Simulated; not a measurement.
**KTaO3 (perovskite): a single-point run**

Wanted: a converged single-point run for KTaO3 (perovskite), and a check of what comes out. The structure is shown as the input types it.

Computed with an electronic-structure code (DFT PBE, scalar-relativistic, plane waves, PAW, unless a step's input says otherwise).

2 further runs of the same task are left out: 1 that didn't finish, 1 set aside as unsound or not needed. Runs told in other sessions of the task aren't counted.

## Step 1: The system as given

Symmetry: Pm-3m, No. 221, cubic system. Conventional cell: a = 4.024 Å, b = 4.024 Å, c = 4.024 Å, α = 90.00°, β = 90.00°, γ = 90.00°. Around K (site symmetry m-3m) lie 12 O at 2.85 Å. Ta (site symmetry m-3m) has 6 O at 2.01 Å in its first shell of neighbours. Around O (site symmetry 4/mmm) lie 2 Ta at 2.01 Å and 4 K at 2.85 Å.

Coordinates:

```cif
data_structure
_symmetry_space_group_name_H-M 'Pm-3m'
_symmetry_Int_Tables_number 221
_cell_length_a 4.0244
_cell_length_b 4.0244
_cell_length_c 4.0244
_cell_angle_alpha 90.000
_cell_angle_beta 90.000
_cell_angle_gamma 90.000
_cell_volume 65.18
loop_
_atom_site_label
_atom_site_type_symbol
_atom_site_symmetry_multiplicity
_atom_site_Wyckoff_symbol
_atom_site_fract_x
_atom_site_fract_y
_atom_site_fract_z
_atom_site_occupancy
K1 K 1 a 0.00000 0.00000 0.00000 1
Ta1 Ta 1 b 0.50000 0.50000 0.50000 1
O1 O 3 c 0.00000 0.50000 0.50000 1
```

## Step 2: The calculation

Input file input.yaml:

```yaml
crystal:
  lattice:
    - [4.0244030898, 0.0, 0.0]
    - [0.0, 4.0244030898, 0.0]
    - [0.0, 0.0, 4.0244030898]
  atoms:
    - { symbol: K, position: [0.0, 0.0, 0.0] }
    - { symbol: Ta, position: [0.5, 0.5, 0.5] }
    - { symbol: O, position: [0.0, 0.5, 0.5] }
    - { symbol: O, position: [0.5, 0.5, 0.0] }
    - { symbol: O, position: [0.5, 0.0, 0.5] }
basis:
  ecutwfc: 420
  ecutrho_ratio: 4
kpoints:
  mp_grid: { grid: [8, 8, 8] }
hamiltonian:
  xc: pbe
scf:
  occupations: { method: gaussian, width: 0.05 }
  mixing: { algorithm: broyden, beta: 0.95, ndim: 1, preconditioner: none }
  max_iter: 100
output:
  forces: true
  stress: true
```

Command:

```console
$ dft run input.yaml --threads 4 --pin off --max-ram 7168MiB --backend cpu --events-out ev --progress --plain --runs-dir out
```

What happens when this is run?

This run ends as converged. Convergence says nothing about whether the input makes sense.

The suspect setting: scf.mixing.algorithm is broyden; scf.mixing.beta is 0.95; scf.mixing.ndim is 1; scf.mixing.preconditioner is none. What could go wrong: mixing too aggressive. Here it converged all the same; such a setting changes the road, not the converged state. Several mixing settings were changed at once, so this run can't tell how much each is to blame.

Run again and compare: delete scf.mixing.algorithm, scf.mixing.beta, scf.mixing.ndim and scf.mixing.preconditioner (the default then holds).

Of two timed runs behind this (inputs of 5 atoms), the shorter needed 1 s of wall time and the longer 1.1 s, on 4 threads of Arm Neoverse V2. Among them: PBE single point, 1 s. The hosts were shared, and the program was a development build.
